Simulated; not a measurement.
## TiNb3: from a trial structure to a relaxed crystal

Level of theory: DFT PBE, scalar-relativistic, plane waves, PAW. Cutoff 420 eV, Γ-centred k mesh, Gaussian smearing, no spin polarisation in the final step.

The start puts TiNb3 on the A15 structure type (Pm-3n, No. 223), with Ti in place of Si, Nb in place of Cr, at a guessed volume.

```yaml
crystal:
  lattice:
    - [5.04958, 0.00000, 0.00000]
    - [0.00000, 5.04958, 0.00000]
    - [0.00000, 0.00000, 5.04958]
  atoms:
    - { symbol: Ti, position: [0.00000, 0.00000, 0.00000] }
    - { symbol: Ti, position: [0.50000, 0.50000, 0.50000] }
    - { symbol: Nb, position: [0.00000, 0.50000, 0.25000] }
    - { symbol: Nb, position: [0.00000, 0.50000, 0.75000] }
    - { symbol: Nb, position: [0.25000, 0.00000, 0.50000] }
    - { symbol: Nb, position: [0.75000, 0.00000, 0.50000] }
    - { symbol: Nb, position: [0.50000, 0.75000, 0.00000] }
    - { symbol: Nb, position: [0.50000, 0.25000, 0.00000] }
```

Cell and atoms relax at zero pressure; the relaxation can't lower the symmetry of the start. After a coarse first stage the cell is made exact in the group found at 0.06 Å.

The zero of energy is the elements' standard structures at the same level; no fitted shifts are applied.

Q: Which crystal results?

A: It keeps Pm-3n (No. 223). The result has the A15 structure. Conventional cell: a = 5.255 Å. Around Ti lie 12 Nb at 2.94 Å; Nb is coordinated by 2 Nb at 2.63 Å, 4 Ti at 2.94 Å and 8 Nb at 3.22 Å.

```xyz
8
Lattice="5.2553 0.0000 0.0000 0.0000 5.2553 0.0000 0.0000 0.0000 5.2553" Properties=species:S:1:pos:R:3 pbc="T T T"
Ti    0.0000    0.0000    0.0000
Ti    2.6277    2.6277    2.6277
Nb    0.0000    2.6277    1.3138
Nb    0.0000    2.6277    3.9415
Nb    1.3138    0.0000    2.6277
Nb    3.9415    0.0000    2.6277
Nb    2.6277    3.9415    0.0000
Nb    2.6277    1.3138    0.0000
```

Q: What are its volume, energy, density and gap?

A: The volume per atom is 18.14 Å³. The density is 7.47 g/cm³. The energy over the elements is 0.03 eV/atom. The gap on the 8×8×8 mesh is 0 eV (a metal).

The final run used a 8×8×8 mesh on its 8-atom cell and 0.10 eV smearing. For metals, differences of a few meV/atom aren't resolved. A structure relaxed within its symmetry needn't be a true minimum. The steps took of the order of 60 core-seconds in all.

Cost: 3 runs of about 1.1 core-minutes in all, on Intel Xeon 6975P-C (Granite Rapids) (shared hosts).